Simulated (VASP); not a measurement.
Wanted: the native input for a VASP 6.6.1 run.

```yaml
Task: relaxation of the atoms
Functional: LDA
Potentials_or_basis: VASP PAW LDA potentials, release 64 (Cr_pv, Te)
Cutoff: 520 eV
k_mesh: 12 × 12 × 8
Occupations: fermi-dirac, width 0.05 eV
Spin: collinear spin, ferromagnetic start
Starting_moments: "[3.0, 0.0, 0.0] μB"
Further_INCAR_settings: ALGO = Normal; EDIFF = 1e-06; IBRION = 2; EDIFFG = -0.01; NSW = 40
```

The structure of CrTe2 lies in POSCAR:

```
CrTe2
1.0
    3.7900000000      0.0000000000      0.0000000000
   -1.8950000000      3.2822362803      0.0000000000
    0.0000000000      0.0000000000      6.1300000000
Cr Te
1 2
Direct
    0.0000000000      0.0000000000      0.0000000000
    0.3333333333      0.6666666667      0.2530000000
    0.6666666667      0.3333333333      0.7470000000
```

The cell was built by a generator and isn't the measured one.

One way to write it, as run:

INCAR

```
PREC = Accurate ; ENCUT = 520
EDIFF = 1E-6 ; ISMEAR = -1
SIGMA = 0.05 ; LREAL = F
LASPH = T ; NELM = 120
ALGO = Normal ; ISIF = 2
LWAVE = F ; LCHARG = F
ISPIN = 2 ; MAGMOM = 3 0 0
LORBIT = 11 ; LMAXMIX = 4
GGA = CA ; IBRION = 2
NSW = 40 ; EDIFFG = -0.01
```

KPOINTS

```
regular mesh
0
Gamma
  12 12 8
```

Potentials or basis: VASP PAW LDA potentials, release 64 (Cr_pv, Te).

The run is started by

```bash
$ cat potpaw_LDA.64/Cr_pv/POTCAR potpaw_LDA.64/Te/POTCAR > POTCAR
$ mpirun -np 1 vasp_std > vasp.out
```

It gave:

```yaml
Energy_gained_by_relaxing: 4.9 meV/atom
Ionic_steps: 3
Pressure_after_relaxing: -3.2 GPa
Largest_force_after_relaxing: 0.005 eV/Å
Band_gap_on_the_k_mesh: none (metal or under the smearing width)
Net_moment: 2.36 μB per cell
Site_moments: Cr +2.53; Te -0.12 μB
Valence_electrons_inside_the_program's_atomic_spheres: Cr 10.75; Te 3.40
```

Caveat: a cell with one magnetic atom can't hold antiferromagnetic order, which such compounds often take.

Wall time 3.8 min on 1 thread of Intel(R) Xeon(R) 6975P-C (Granite Rapids), with other jobs on the host, peak memory 0.39 GiB.
